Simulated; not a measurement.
YHg: formation energy against volume per atom

Plane-wave density functional theory, PAW datasets, Gaussian smearing 0.05 eV: one cell in which all forces lie under 0.002 eV/angstrom; stress (xx yy zz yz xz xy) and pressure positive in compression; site moments are of spin alone; formation energy from the elements run alike, uncorrected. The results are calculated, by an electronic-structure code.

Cell of the first row (space group Pm-3m, No. 221):
```
CELL_PARAMETERS angstrom
3.65860 0.00000 0.00000
0.00000 3.65860 0.00000
0.00000 0.00000 3.65860
ATOMIC_POSITIONS crystal
Y 0.00000 0.00000 0.00000
Hg 0.50000 0.50000 0.50000
```

Settings of every row: paw set soft_2; functional PBE; spin treatment none; moment partition spheres; spin axis none; wave cutoff 420 eV; k mesh 10x10x10; SCF start atoms; lower state search light; symmetry use detected.

Atom first moment, atom hubbard u: 0 on all atoms.

Limits: formation energy without spin-orbit coupling on heavy elements.

```csv
row,volume per atom (Å³),formation energy (eV per atom),pressure (GPa),energy above relaxed cell (meV per atom)
1,24.486,-0.5118,4.152,17.3
2,24.875,-0.5203,2.885,8.86
3,25.208,-0.5251,1.884,3.97
4,25.393,-0.527,1.360,2.12
5,25.525,-0.5279,1.000,1.17
6,25.911,?,?,?
7,26.429,-0.5271,-1.220,2
8,26.948,-0.5214,-2.317,7.72
9,27.725,-0.5066,-3.755,22.48
10,28.502,-0.4854,-4.973,43.68
```

Question: what formation energy should row 6 give?

Worked fit of formation energy. Take u = (V_r/V)^(2/3) − 1 with V_r = 25.525 Å³ an atom, which is twice the finite (Eulerian) strain; such expansions in the strain, on which the Birch-Murnaghan equation of state is built, carry the rest volume and the bulk modulus. The shown rows have u = 0.02809, 0.01735, 0.00837, 0.00346, 0, -0.02294, -0.03552, -0.05363, -0.0709. Least squares give formation energy = −0.5279 + 0.2376 × u + 11.817 × u² eV per atom; a straight line predicts inner rows, each left out in turn, worse (root mean square 0.0085 against 6.3e-05 eV per atom). The rows lie off it by 0.0001, -0.0001, 0.0000, -0.0001, 0.0000, 0.0000, 0.0000, 0.0001, -0.0001. The withheld row has u = -0.00996, so the fit gives −0.5279 + 0.2376 × (-0.00996) + 11.817 × (-0.00996)² = -0.5291 eV per atom.

The calculation gave -0.5291 eV per atom. The fit meets it to the printed digit.

The other values of row 6: pressure 0.000 GPa; energy above relaxed cell 0 meV per atom.

Time and hardware: 10 timed runs behind this (PBE single point; inputs of 2 atoms) took 1.5 to 2.1 s of wall time each (median 1.6 s), on 2 threads of Arm Neoverse V1. Launch command: `dft run input.yaml --threads 2 --pin off --max-ram 2662MiB --backend cpu --events-out ev --progress --plain --runs-dir out`. The hosts were shared, so the times are rough. The program was a development build.
